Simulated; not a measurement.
The calculation used DFT PBE, scalar-relativistic, plane waves, PAW. Settings: cutoff 420 eV, Γ-centred meshes spaced at most about 0.3 Å⁻¹, and about 0.25 Å⁻¹ or finer for metals (2π included), Gaussian smearing. No spin polarisation in the final relaxations.

Each of these unrelaxed guesses is relaxed in cell and atoms within its symmetry. A guess keeps its type if space group and coordination stay and the shape of the cell changes little (axis ratios within about 15 %, angles within 6°); the volume may change.

1. Si

```
Si
1.0
     0.00000    4.80453    4.80453
     4.80453    0.00000    4.80453
     4.80453    4.80453    0.00000
Si
10
Cartesian
  2.4023 2.4023 2.4023
  8.5135 8.5135 8.5135
  5.9001 5.9001 8.5135
  5.9001 8.5135 5.9001
  8.5135 5.9001 5.9001
  1.0956 3.7089 3.7089
  3.7089 3.7089 1.0956
  3.7089 1.0956 3.7089
  1.0956 1.0956 1.0956
  7.2068 7.2068 7.2068
```

2. B

```
B
1.0
    -2.52141    2.52141    2.26584
     2.52141   -2.52141    2.26584
     2.52141    2.52141   -2.26584
B
8
Direct
  0.75543 0.11320 0.23211
  0.88109 0.52332 0.76789
  0.11320 0.75543 0.23211
  0.47668 0.24457 0.35776
  0.88680 0.11891 0.64224
  0.52332 0.88109 0.76789
  0.24457 0.47668 0.35776
  0.11891 0.88680 0.64224
```

**Question.** Which keep their type?

**Answer.** Guess 1 keeps its type.

```tsv
guess	kept	start group	end group	V start (Å³/atom)	V end	b/a and c/a, end over start	nearest neighbours start	nearest neighbours end
1	yes	Fm-3m	Fm-3m	22.2	26.9	1.00, 1.00	Si 4	Si 4
2	no	I-42m	P4_2/mmc	7.2	7.6	-	B 4	B 7
```

Neighbours count within 15 % of an atom's shortest distance; end groups are read at 0.02 Å (0.05 Å in metals).

Cells relaxed within their symmetry can be saddle points.

Timing: of two of the runs behind this (PBE cell relaxation; inputs of 4 to 10 atoms), the shorter took 16 s of wall time and the longer 65 s, on one thread of Arm Neoverse V1 or Intel Xeon 6975P-C (Granite Rapids). Launch command: `dft run input.yaml --threads 1 --pin off --max-ram 2560MiB --backend cpu --events-out ev --progress --plain --runs-dir out`. The hosts were shared, so the times are rough. The program was a development build.
